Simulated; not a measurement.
A crystal relaxed with r2SCAN in a plane-wave code has space group R-3m:H (No. 166) and a = 4.572 Å, c = 23.418 Å.

| atom | site | x | y | z |
| --- | --- | --- | --- | --- |
| Li | 3a | 0.0000 | 0.0000 | 0.0000 |
| K | 3b | 0.6667 | 0.3333 | 0.8333 |
| Xx | 6c | 0.3333 | 0.6667 | 0.9297 |

The r2SCAN gap is direct at Γ: 4.56 eV. The HSE06 gap is indirect, 4.849 eV (k = (-0.062, -0.062, -0.021) to Γ), below the direct gap of 4.849 eV at Γ. Least and direct gap differ so little that the kind isn't settled. Meshes: r2SCAN 6×6×6, HSE06 4×4×4.

Q: Which element is Xx?
A. Cl
B. F
C. I
D. Br

A: C. Xx is I: KLiI2, ordered on the rocksalt lattice (R-3m) with 4 atoms a cell. Around Li lie 6 I at 3.11 Å; around K lie 6 I at 3.47 Å; around I lie 3 Li at 3.11 Å and 3 K at 3.47 Å.

These are computed values for a spin-unpolarised cell that may be hypothetical; none is a measurement.

No spin-orbit coupling is included; it can move band edges with weight on the heavy atoms by tenths of an eV.

Where an edge lies off the special points, it is a point of the mesh or the k point where a search put PBE's edge or least direct gap, reused for the other functionals, whose own edges may lie a little apart.

Coordinates of k points refer to the reciprocal vectors of the primitive cell of the runs.

Time and hardware: 6 timed runs behind this (inputs of 4 atoms) took 20 s to 8.1 min of wall time each (median 87 s), on 2 threads (processor not recorded). For example: PBE band structure, 20 s; r2SCAN single point, 33 s; PBE relaxation, 66 s; r2SCAN relaxation, 1.8 min; HSE06 single point, 8.1 min. This isn't a like-for-like benchmark. The program was a development build.
